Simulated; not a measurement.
Computed with an electronic-structure code, DFT PBE, scalar-relativistic, plane waves, PAW. All cells share a 420 eV cutoff and Γ-centred k meshes spaced at most about 0.3 Å⁻¹ (about 0.25 or finer for metals, 2π included). Spin is collinear.

All energies are static (0 K, no zero-point motion).

Problem. Which of these relaxed structures of GaCo is the lowest in energy?
A. (parallel moments up to 1.5 μB) Space group P6/mmm (No. 191), hexagonal, a = 2.647 Å, c = 4.823 Å. Ga has 2 Co at 2.41 Å and 6 Ga at 2.65 Å; around Co lie 2 Ga at 2.41 Å and 6 Co at 2.65 Å.
B. (parallel moments up to 0.8 μB) Space group P-6m2 (No. 187), hexagonal, a = 2.777 Å, c = 3.787 Å. Ga is surrounded by 6 Co at 2.48 Å and 6 Ga at 2.78 Å; Co is surrounded by 6 Ga at 2.48 Å and 6 Co at 2.78 Å.

Solution. B. The other, A, lies 0.62 eV/atom higher. Counting all near atoms (those within 1.25 times the shortest distance at each site; a plus sign parts nearer from farther groups): B has Ga 6+6, Co 6+6; A has Ga 8, Co 8. Both come from invented guesses. The lowest form computed isn't among them: it has the caesium chloride type, space group Pm-3m (No. 221), 12.0 Å³/atom, is reached from a cell as deposited in COD and lies 116 meV/atom below the best shown.

Another magnetic order may lie lower. Cells relaxed within their symmetry can be saddle points. Some candidate types were left out of the draw beforehand, so a known form may be missing.
